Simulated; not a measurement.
BaS under pressure: a rough estimate

These are results of DFT PBE, scalar-relativistic, plane waves, PAW, not measurements. Each cell gets a short relaxation within its symmetry: 420 eV, a coarse mesh through Γ, smearing of 0.15 eV, at most 16 steps to 0.08 eV/Å and 0.8 GPa. No spin polarisation. Energies are free energies per atom, good to some tens of meV/atom, end volumes are rough, and groups of ends are read at 0.1 Å.

Two ends of a structure screen for BaS. The first is the lowest, with the structure into which a cell as deposited in COD relaxes. Coordination counts S atoms around Ba (those within 1.25 times the shortest such distance or 1.15 times the sum of covalent radii, 1.27 where that leaves under three).

```json
{"structure": "rock salt type", "space group": "Fm-3m (No. 225)", "conventional cell": "a = 6.425 Å", "coordination": "Ba 6", "V (Å³/atom)": "33.1", "ΔE (eV/atom)": "0.00"}
{"structure": "caesium chloride type", "space group": "Pm-3m (No. 221)", "conventional cell": "a = 3.850 Å", "coordination": "Ba 8", "V (Å³/atom)": "28.5", "ΔE (eV/atom)": "0.22"}
```

Question: At roughly what pressure does the caesium chloride type overtake the rock salt type in enthalpy, if compression is neglected?

Answer: With H = E + PV and fixed volumes, the enthalpies cross at P = ΔE/ΔV = 0.22 eV / (33.1 − 28.5) Å³ = 0.0478 eV/Å³, and with 1 eV/Å³ = 160.2 GPa that is about 7.7 GPa. An error of 0.03 eV/atom in ΔE would move it by 1.0 GPa. Both forms shrink under load, the more open one usually more, so the true crossing tends to lie higher. Dense phases that the screen didn't hold may step in before it.

The dense cell is held by its symmetry and can be a saddle point at zero pressure. Some types were kept out of the candidates beforehand, so the set may lack a known form.

Of two of the runs behind this (PBE cell relaxation; inputs of 2 atoms), the shorter took 1.6 s of wall time and the longer 9.5 s, on one thread of Intel Xeon 6975P-C (Granite Rapids). Launch command: `dft run input.yaml --threads 1 --pin off --max-ram 2560MiB --backend cpu --events-out ev --progress --plain --runs-dir out`. The hosts were shared, and the program was a development build.
